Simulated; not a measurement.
## SiS2: computed DOS

```cif
data_structure
_symmetry_space_group_name_H-M 'Fm-3m'
_symmetry_Int_Tables_number 225
_cell_length_a 5.9308
_cell_length_b 5.9308
_cell_length_c 5.9308
_cell_angle_alpha 90.000
_cell_angle_beta 90.000
_cell_angle_gamma 90.000
_cell_volume 208.61
loop_
_atom_site_label
_atom_site_type_symbol
_atom_site_symmetry_multiplicity
_atom_site_Wyckoff_symbol
_atom_site_fract_x
_atom_site_fract_y
_atom_site_fract_z
_atom_site_occupancy
Si1 Si 4 a 0.00000 0.00000 0.00000 1
S1 S 8 c 0.25000 0.75000 0.75000 1
```

The runs use the primitive cell with vectors (0.000, 2.965, 2.965), (2.965, 0.000, 2.965), (2.965, 2.965, 0.000) Å, to which the k mesh refers.

The structure comes from a relaxation in the same program, started in the fluorite type, and has space group Fm-3m. Whether it is a known phase or the ground state wasn't checked.

Theory: DFT, PBE, all-electron LAPW, scalar-relativistic.

Settings: a Γ-centred 14×14×14 k mesh, Fermi–Dirac smearing of 0.05 eV, basis error target 0.5 meV/atom, no spin polarisation.

States per eV and cell, averaged over 0.4 eV, from -13.0 to 1.2 eV, with energies (bin centres) from the Fermi level; empty bins are left out. 

```
E (eV)  total
 -12.9   1.47
 -12.5   1.20
 -12.1   0.94
 -11.7   0.51
 -11.3   0.30
 -10.9   0.14
  -9.3   0.62
  -8.9   0.74
  -8.5   0.68
  -8.1   0.63
  -7.7   0.57
  -7.3   0.52
  -6.9   0.48
  -6.5   0.93
  -6.1   1.52
  -5.7   1.55
  -5.3   1.59
  -4.9   1.72
  -4.5   1.99
  -4.1   1.45
  -3.7   1.30
  -3.3   1.21
  -2.9   1.28
  -2.5   1.37
  -2.1   1.40
  -1.7   1.58
  -1.3   1.60
  -0.9   1.67
  -0.5   2.03
  -0.1   2.22
   0.3   1.79
   0.7   1.66
   1.1   0.63
```

Run time: the run behind this (3 atoms in its input) needed 44 s of wall time on one thread (processor not recorded). The program was a development build.
